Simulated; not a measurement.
# ZnCdSe2: the cell at several levels of theory

Aim: relax an ordered 4-atom cell of ZnCdSe2 on the zincblende lattice (P-4m2) with PBE and r2SCAN and see how far the functionals disagree on the cell. This is a trial cell built on a prototype, not taken from a measured structure, and it needn't be the compound's ground state.

The runs shown are made with an electronic-structure code. PAW datasets, plane waves, zero pressure. Computed, not measured; no magnetism was allowed, and the structure may never have been made.

### Step 1. The system as given

This is the cell as the run starts from it, not yet at rest; its lengths are not the crystal's.

Space group P-4m2 (No. 115), tetragonal; conventional cell a = 4.002 Å, c = 5.660 Å, 22.66 Å³ an atom. Zn has 4 Se at 2.45 Å; Se has 2 Zn at 2.45 Å and 2 Cd at 2.45 Å; Cd has 4 Se at 2.45 Å.

Structure file:

```cif
data_structure
_symmetry_space_group_name_H-M 'P 1'
_symmetry_Int_Tables_number 1
_cell_length_a 4.0021
_cell_length_b 4.0021
_cell_length_c 5.6599
_cell_angle_alpha 90.000
_cell_angle_beta 90.000
_cell_angle_gamma 90.000
_cell_volume 90.65
loop_
_atom_site_label
_atom_site_type_symbol
_atom_site_fract_x
_atom_site_fract_y
_atom_site_fract_z
_atom_site_occupancy
Zn1 Zn 0.00000 0.00000 0.00000 1
Se1 Se 0.00000 0.50000 0.25000 1
Cd1 Cd 0.50000 0.50000 0.50000 1
Se2 Se 0.50000 0.00000 0.75000 1
```

### Step 2. Relaxation with PBE

input.yaml

```yaml
crystal:
  lattice:
    - [4.0021396411, 0.0, 0.0]
    - [0.0, 4.0021396411, 0.0]
    - [0.0, 0.0, 5.6598801589]
  atoms:
    - { symbol: Zn, position: [0.0, 0.0, 0.0] }
    - { symbol: Se, position: [0.0, 0.5, 0.25] }
    - { symbol: Cd, position: [0.5, 0.5, 0.5] }
    - { symbol: Se, position: [0.5, 0.0, 0.75] }
kpoints:
  mp_grid: { grid: [6, 6, 4] }
hamiltonian:
  xc: pbe
scf:
  occupations: { method: fermi_dirac, width: 0.02 }
relax:
  f_tol: 0.005
  cell: {}
```

Started as:

```
$ dft run input.yaml --threads 2 --pin off --max-ram 2211MiB --backend cpu --events-out ev --progress --plain --runs-dir out
```

Further steps of the session: r2SCAN: cell and atoms.

Q: Predict the outcome of this session. Wanted: for each run, a; c; volume; space group; SCF geometries.

The runs gave:

```
 level  a (Å)  c (Å)  volume (Å³/atom)  space group  SCF geometries
   PBE  4.203  6.002            26.509        P-4m2               5
r2SCAN  4.151  5.955            25.646        P-4m2               5
```

What this shows: The first relaxation changed the volume by +17.0 % from the start. r2SCAN gives the smallest cell and PBE the largest; they differ by 3.4 % in volume, a mean of 1.1 % in length.

Wall-clock times with 4 atoms in the input: PBE relaxation, 45 s; r2SCAN relaxation, 1.9 min. They ran on 2 threads (processor not recorded). The times give a sense of scale, and aren't a controlled comparison. The program was a development build.
